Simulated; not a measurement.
Theory: DFT PBE, scalar-relativistic, plane waves, PAW. Settings: cutoff 420 eV, Γ-centred meshes spaced at most about 0.3 Å⁻¹, and about 0.25 Å⁻¹ or finer for metals (2π included), Gaussian smearing. No spin polarisation.

All energies are static (0 K, no zero-point motion).

Problem. Which of these relaxed structures of Be3CdSe is the lowest in energy?
A.

```xyz
5
Lattice="4.1990 0.0000 0.0000 -2.0995 3.6364 0.0000 0.0000 0.0000 4.8465" Properties=species:S:1:pos:R:3 pbc="T T T"
Be    0.0000    2.4243    3.6361
Be    0.0000    2.4243    1.2105
Be    0.0000    0.0000    2.4233
Cd    0.0000    0.0000    0.0000
Se    2.0995    1.2121    2.4233
```

B.

```xyz
5
Lattice="3.1889 0.0000 0.0000 0.0000 3.1889 0.0000 0.0000 0.0000 7.1666" Properties=species:S:1:pos:R:3 pbc="T T T"
Be    1.5944    0.0000    1.8342
Be    0.0000    1.5944    1.8342
Be    0.0000    0.0000    3.6728
Cd    0.0000    0.0000    6.7974
Se    1.5944    1.5944    4.5532
```

C.

```xyz
5
Lattice="4.7438 0.0000 0.0000 -2.3719 4.1083 0.0000 0.0000 0.0000 5.3487" Properties=species:S:1:pos:R:3 pbc="T T T"
Be    2.3719    0.0000    2.6743
Be   -1.1860    2.0541    2.6743
Be    1.1860    2.0541    2.6743
Cd    0.0000    0.0000    2.6743
Se    0.0000    0.0000    0.0000
```

D.

```xyz
5
Lattice="4.4954 0.0000 0.0000 0.0000 4.4954 0.0000 0.0000 0.0000 4.4954" Properties=species:S:1:pos:R:3 pbc="T T T"
Be    2.2477    0.0000    2.2477
Be    0.0000    2.2477    2.2477
Be    2.2477    2.2477    0.0000
Cd    2.2477    2.2477    2.2477
Se    0.0000    0.0000    0.0000
```

Solution. B. The next of these, A, lies 141 meV/atom higher. Forms: B P4mm; A P-6m2; C P6/mmm; D antiperovskite type, Pm-3m. Counting Be or Cd atoms around Se (for each partner element, those within 1.25 times its shortest distance or 1.15 times the sum of covalent radii, where it is the nearest in units of that sum or under 1.3; the shortest distance is added where it is long for a bond): B has Se 8; A has Se 15; C has Se 2; D has Se 12 from 3.2 Å. All come from invented guesses. Even the lowest of the cells shown lies +0.38 eV/atom against the elements.

Cells relaxed within their symmetry can be saddle points. Some candidate types were left out of the draw beforehand, so a known form may be missing.
